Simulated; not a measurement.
AlGaAs2 as one 4-atom ordering (P-4m2) on the zincblende lattice, relaxed with r2SCAN. The symmetry is P-4m2 (No. 115, tetragonal); conventional cell a = 4.016 Å, c = 5.662 Å, 22.83 Å³ an atom. Around Al lie 4 As at 2.45 Å; around As lie 2 Al at 2.45 Å and 2 Ga at 2.46 Å; around Ga lie 4 As at 2.46 Å.

The axes x, y and z are those of this cell:
```xyz
4
Lattice="4.0155 0.0000 0.0000 0.0000 4.0155 0.0000 0.0000 0.0000 5.6623" Properties=species:S:1:pos:R:3 pbc="T T T"
Al    0.0000    0.0000    0.0000
As    0.0000    2.0078    1.4115
Ga    2.0078    2.0078    2.8312
As    2.0078    0.0000    4.2509
```

Unstrained: PBE gives a direct gap of 1.072 eV at Γ. The r2SCAN gap is indirect, 1.468 eV (Γ to R), below the direct gap of 1.546 eV at Γ. HSE06 gives an indirect gap of 1.865 eV, from Γ to R; the least direct gap is 1.937 eV at Γ. Meshes: PBE 6×6×4, r2SCAN 6×6×4, HSE06 4×4×4. Strains are changes of length per length, and xy shears are angles. After each strain the atoms were relaxed again with r2SCAN within the symmetry that the strain leaves, so tilts or polar shifts that break it weren't tested; points keep the names that they have in the unstrained zone. The calculation is spin-unpolarised, and the structure need not be a phase that has been made.

Q: Estimate what isotropic -2.05 % on every length does to the gap.

A: PBE: the gap goes from 1.072 to 1.270 eV (+0.198 eV); it turns from direct (Γ) to indirect (Γ → R); with r2SCAN the top three valence levels at Γ, grouped 2+1 from the top over 28 meV, become 2+1 over 40 meV. r2SCAN: the gap goes from 1.468 to 1.676 eV (+0.208 eV). HSE06: the gap goes from 1.865 to 1.983 eV (+0.118 eV); the edges move from Γ → R to Γ → M. The r2SCAN energy rises by 21.5 meV an atom.

Q: Apply xy shear, engineering strain (angle) +5.02 %. How far does the gap move, against the unstrained cell?

A: PBE: the gap goes from 1.072 to 0.930 eV (-0.142 eV); the edges move from Γ to Γ → R [(0, 1/2, 1/2)]; least and direct gap lie within 0.04 eV, so its kind isn't settled; with r2SCAN the top three valence levels at Γ, grouped 2+1 from the top over 28 meV, become 1+1+1 over 278 meV. r2SCAN: the gap goes from 1.468 to 1.306 eV (-0.162 eV). HSE06: the gap goes from 1.865 to 1.699 eV (-0.166 eV). The r2SCAN energy rises by 5.8 meV an atom.

The runs are scalar-relativistic, without spin-orbit coupling.

The meshes of the hybrids are coarse, so their gaps aren't converged to the digits shown.

The splittings at Γ are without spin-orbit coupling, which regroups them where it is of like size or larger.

Wall times with 4 atoms in the input: PBE single point (2 runs), 4.7 to 6.3 s each on 4 threads; PBE band structure, 7.9 s on 2 threads; r2SCAN single point (3 runs), 9.5 to 14 s each on 2 to 4 threads; PBE relaxation, 20 s on 2 threads; r2SCAN relaxation, 26 s on 2 threads; HSE06 single point (3 runs), 78 s to 1.7 min each on 2 to 4 threads. They ran on Arm Neoverse N1 (where recorded). Launch command of the longest: `dft run input.yaml --threads 4 --pin off --max-ram 3686MiB --backend cpu --events-out ev --progress --plain --runs-dir out`. This isn't a like-for-like benchmark. Some hosts were shared with other jobs. The program was a development build.
